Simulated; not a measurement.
The elements of this relaxed trial crystal are hidden behind letters.

```
lattice vectors (Å)
  -2.0302    2.0302    4.3480
   2.0302   -2.0302    4.3480
   2.0302    2.0302   -4.3480
fractional positions
X 0.5820 0.5820 0.4561
X 0.4180 0.8741 0.0000
X 0.1259 0.1259 0.5439
X 0.8741 0.4180 0.0000
Z 0.0000 0.0000 0.0000
```

Level of theory: DFT PBE, scalar-relativistic, plane waves, PAW. Cutoff 420 eV, Γ-centred 10×10×10 mesh (5-atom cell), Gaussian smearing of 0.10 eV, no spin polarisation.

```
Space group                                 : I-42m (No. 121)
Conventional cell                           : a = 4.060 Å, c = 8.696 Å
Volume per atom                             : 14.34 Å³
Density                                     : 6.43 g/cm³
Formation energy                            : −0.38 eV/atom
Gap on the 10×10×10 mesh of the 5-atom cell : 0 eV (a metal)
```

Energies are uncorrected and count from the elements' standard states at the same level.

Question: X is a d-block element of period 4 and Z is a p-block element of period 2. Which elements are they?

Answer: X = Zn, Z = O, so the formula is Zn4O. Density times volume gives a mean mass of 6.43 × 14.34/1.6605 = 55.5 u per atom, and this set has 55.5 u. Among the elements that the hints allow, noble gases aside, only these give it. Zn is surrounded by 1 O at 2.01 Å, 5 Zn at 2.62–2.72 Å and 2 Zn at 2.88 Å; O is surrounded by 4 Zn at 2.01 Å.

A structure relaxed within its symmetry needn't be a true minimum. Another cell of the same search, in P3m1, lies 45 meV/atom lower, so this cell isn't the stable form at this level.

Wall time of the runs with 5 atoms in the input, where recorded: PBE single point (2 runs), 15 to 16 s each; PBE cell relaxation (3 runs), 32 to 69 s each. They ran on one thread of Intel Xeon 6975P-C (Granite Rapids). Launch command: `dft run input.yaml --threads 1 --pin off --max-ram 2560MiB --backend cpu --events-out ev --progress --plain --runs-dir out`. This isn't a like-for-like benchmark. The hosts were shared, so the times are rough. The program was a development build.
